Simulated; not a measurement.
Forms of Sb3Se: one energy to predict

All numbers below come from DFT PBE, scalar-relativistic, plane waves, PAW. Settings: cutoff 420 eV, Γ-centred meshes spaced at most about 0.3 Å⁻¹, and about 0.25 Å⁻¹ or finer for metals (2π included), Gaussian smearing. No spin polarisation.

All energies are static (0 K, no zero-point motion). Rows are sorted by volume; energies count from the lowest form computed. Coordination counts Sb atoms around Se (those within 1.25 times the shortest such distance or 1.15 times the sum of covalent radii; a plus sign parts nearer from farther groups; the shortest distance is added where it is long for a bond). The table shows 6 of 8 forms computed.

```tsv
row	form	source	atoms	coordination	V (Å³/atom)	gap on mesh (eV)	ΔE (meV/atom)
1	P4/mmm	invented	4	Se 8+2 from 3.2 Å	25.6	0	?
2	Pm-3m	invented	4	Se 12 from 3.3 Å	25.8	0	345
3	Cmmm	invented	4	Se 4+4	26.1	0	221
4	Pm-3n	invented	8	Se 12 from 3.3 Å	26.4	0	416
5	P6_3/mmc	invented	8	Se 12 from 3.4 Å	26.7	0	252
6	Im-3m	invented	4	Se 6 from 3.1 Å	28.6	0	0
```

The cell of row 1:

```
CELL_PARAMETERS angstrom
3.71027 0.00000 0.00000
0.00000 3.71027 0.00000
0.00000 0.00000 7.43734
ATOMIC_POSITIONS crystal
Sb 0.50000 0.50000 0.75630
Sb 0.00000 0.00000 0.50000
Sb 0.50000 0.50000 0.24370
Se 0.00000 0.00000 0.00000
```

Task: Estimate the missing energy, and say where the row ranks.

Result: 184 meV/atom, which puts it above row 6 and below row 3. Counting Sb atoms around Se, row 1 has Se 8+2 from 3.2 Å and the lowest form (row 6) has Se 6 from 3.1 Å.

An observed structure of this formula, if there is one, may be missing.

Spin–orbit coupling, which can matter for Sb, is left out. In Im-3m, P4/mmm, Cmmm, Pm-3m an odd number of electrons in the primitive cell allows no gap without spin; a larger cell or a magnetic state could open one. Cells relaxed within their symmetry can be saddle points. Some types were kept out of the candidates beforehand, so the set may lack a known form.
